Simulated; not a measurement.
Computed with an electronic-structure code, DFT PBE, scalar-relativistic, plane waves, PAW. Settings: cutoff 420 eV, Γ-centred meshes spaced at most about 0.3 Å⁻¹ (2π included), Gaussian smearing. No spin polarisation.

These are static total energies at zero pressure.

Question: Order these relaxed structures of Ga2SnO4 by energy, lowest first, with the energy over the lowest of them.
A.

Space group Fd-3m:1 (No. 227). a = 8.955 Å, b = 8.955 Å, c = 8.955 Å, α = 90.00°, β = 90.00°, γ = 90.00°
| atom | site | symmetry | x | y | z |
| --- | --- | --- | --- | --- | --- |
| Ga | 16d | .-3m | 0.3750 | 0.8750 | 0.1250 |
| Sn | 8a | -43m | 0.5000 | 0.0000 | 0.5000 |
| O | 32e | .3m | 0.3958 | 0.3958 | 0.3958 |

B.

Space group Fmmm (No. 69). a = 5.412 Å, b = 10.305 Å, c = 10.356 Å, α = 90.00°, β = 90.00°, γ = 90.00°
```json
{"atom": "Ga", "site": "8f", "symmetry": "222", "x": "0.2500", "y": "0.7500", "z": "0.7500"}
{"atom": "Sn", "site": "4a", "symmetry": "mmm", "x": "0.0000", "y": "0.0000", "z": "0.0000"}
{"atom": "O", "site": "16m", "symmetry": "m..", "x": "0.5000", "y": "0.8404", "z": "0.6594"}
```

C.

Space group I-42m (No. 121). a = 4.431 Å, b = 4.431 Å, c = 11.338 Å, α = 90.00°, β = 90.00°, γ = 90.00°
| atom | site | symmetry | x | y | z |
| --- | --- | --- | --- | --- | --- |
| Ga | 4d | -4.. | 0.5000 | 0.0000 | 0.2500 |
| Sn | 2b | -42m | 0.5000 | 0.5000 | 0.0000 |
| O | 8i | ..m | 0.7556 | 0.2444 | 0.3430 |

D.

Space group P1 (No. 1). a = 5.238 Å, b = 5.252 Å, c = 5.287 Å, α = 65.35°, β = 63.80°, γ = 65.64°
```tsv
atom	site	symmetry	x	y	z
Ga	1a	1	0.6019	0.6184	0.8959
Ga	1a	1	0.3323	0.3742	0.6519
Sn	1a	1	0.9335	0.8380	0.1527
O	1a	1	0.6617	0.4247	0.6472
O	1a	1	0.3164	0.5107	0.2688
O	1a	1	0.9727	0.5984	0.8790
O	1a	1	0.3230	0.9878	0.8224
```

E.

Space group P6_322 (No. 182). a = 5.288 Å, b = 5.288 Å, c = 8.911 Å, α = 90.00°, β = 90.00°, γ = 120.00°
```json
{"atom": "Ga", "site": "4f", "symmetry": "3..", "x": "0.6667", "y": "0.3333", "z": "0.9541"}
{"atom": "Sn", "site": "2b", "symmetry": "3.2", "x": "0.0000", "y": "0.0000", "z": "0.2500"}
{"atom": "O", "site": "2c", "symmetry": "3.2", "x": "0.6667", "y": "0.3333", "z": "0.7500"}
{"atom": "O", "site": "6g", "symmetry": ".2.", "x": "0.6851", "y": "0.6851", "z": "0.0000"}
```

Answer: D (0 meV/atom), C (132 meV/atom), A (145 meV/atom), E (162 meV/atom), B (213 meV/atom). Forms: D P1; C I-42m; A spinel type, Fd-3m; E P6_322; B Fmmm. Counting O atoms around Ga and Sn (those within 1.25 times the shortest such distance or 1.15 times the sum of covalent radii; a plus sign parts nearer from farther groups; the shortest distance is added where it is long for a bond): D has Ga 4, Sn 3; C has Ga 4, Sn 4; A has Ga 6, Sn 4; E has Ga 4, Sn 6+3 from 2.8 Å; B has Ga 4, Sn 4. All come from invented guesses.

Cells relaxed within their symmetry can be saddle points. Some types were kept out of the candidates beforehand, so the set may lack a known form.
